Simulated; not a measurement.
Write the native input for the program that does the following.

| Item | Value |
| --- | --- |
| Task | band structure |
| Functional | r2SCAN |
| Potentials or basis | built-in PAW |
| Cutoff | 500 eV (not typed: the program's choice for these potentials) |
| k mesh | 8 × 8 × 7 |
| Occupations | fermi-dirac, width 0.05 eV |
| Spin | no spin polarisation |
| Hubbard terms | Pd d U = 3 eV |
| Path | [["G", "M", "K", "G", "A", "L", "H", "A"], ["L", "M"], ["K", "H"]] |
| Points for each segment of the path | 14 |
| Hubbard projectors | ortho-atomic (the default) |
| Double counting | fll (the default) |

Crystal: TePd.

```
CELL_PARAMETERS angstrom
4.03477 0.00000 0.00000
-2.01739 3.49422 0.00000
0.00000 0.00000 3.93774
ATOMIC_POSITIONS crystal
Pd 0.00000 0.00000 0.00000
Te 0.66667 0.33333 0.50000
```

Measurements of this composition are mostly on another form, of space group No. 194.

One way to write it, as run:

input.yaml

```yaml
crystal:
  lattice:
    - [4.03477234, 0.0, 0.0]
    - [-2.01738617, 3.49421534, 0.0]
    - [0.0, 0.0, 3.9377379]
  atoms:
    - { symbol: Pd, position: [0.0, 0.0, 0.0] }
    - { symbol: Te, position: [0.6666666667, 0.3333333333, 0.5] }
hamiltonian:
  xc: r2scan
  pseudopotentials: { kind: paw }
  hubbard: { sites: [{ species: Pd, l: d, u_eff: 3.0 }] }
kpoints:
  mp_grid: { grid: [8, 8, 7] }
  band_path:
    path:
      - [[0.0, 0.0, 0.0], [0.5, 0.0, 0.0], [0.3333333333, 0.3333333333, 0.0], [0.0, 0.0, 0.0], [0.0, 0.0, 0.5], [0.5, 0.0, 0.5], [0.3333333333, 0.3333333333, 0.5], [0.0, 0.0, 0.5]]
      - [[0.5, 0.0, 0.5], [0.5, 0.0, 0.0]]
      - [[0.3333333333, 0.3333333333, 0.0], [0.3333333333, 0.3333333333, 0.5]]
    npoints: 14
scf:
  occupations: { method: fermi_dirac, width: 0.05 }
  n_extra_bands: 6
output:
  forces: true
  stress: true
  eigenvalues: true
  fatbands: false
  write_density: true
  write_potential: true
  elf: true
  volumetric_format: npy
```

Potentials or basis: built-in PAW.

The run is started by

```console
$ dft run input.yaml --threads 2 --pin off --max-ram 5632MiB --backend cpu --events-out ev --progress --plain --runs-dir out
```

Results of the run:

- Pressure: -12.2 GPa
- Band gap on the k mesh: none (metal or under the smearing width)

Caveat: spin-orbit coupling is left out, which moves the levels of the heavy elements; U without spin polarisation on a metal has little footing; the PAW data sets come from PBE, with cores solved anew for the run's functional, which leaves a small shift of forces and pressure; the U is typed as a test and isn't derived for this compound.

It took 13 s on 2 threads of Arm Neoverse V2, on a shared host, peak memory 0.53 GiB.
